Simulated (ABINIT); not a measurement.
The system is TiO.

```
Ti O
1.0
     3.00943    0.00000    0.00000
    -1.50472    2.60625    0.00000
     0.00000    0.00000    2.93706
Ti O
1 1
Direct
  0.00000 0.00000 0.00000
  0.66667 0.33333 0.50000
```

The cell comes from a database or a generator and needn't be the stable form of this composition.

Program: ABINIT 10.8.3 (patched build). Alike in all runs: task single point; potentials or basis JTH PAW PBE v2.0; spin collinear, ferromagnetic start; cell as given; k mesh 7 × 7 × 6; smearing gaussian 0.05 eV.

Question: Order these runs on this cell by their pressure, lowest first.
A. level r2SCAN+U; U Ti d U = 2 eV; cutoff (eV) 599; fine-grid cutoff 1197.3 eV
B. level PBE+U; U Ti d U = 7 eV; cutoff (eV) 626; fine-grid cutoff 1224.51 eV
C. level r2SCAN+U; U Ti d U = 6 eV; cutoff (eV) 599; fine-grid cutoff 1197.3 eV

Answer: A (-25.5 GPa), C (-18.9 GPa), B (-15.5 GPa).

Caveats: the PAW data sets were made with another functional, which shifts forces and pressure a little (some runs).

Wall times with 2 atoms in the input: PBE+U single point, 46 s; r2SCAN+U single point (2 runs), 2.3 to 2.6 min each. They ran on one thread of Arm Neoverse V1. Launch command: `abinit run.abi > log 2>&1`. The times give a sense of scale, and aren't a controlled comparison. The hosts were shared with other jobs.
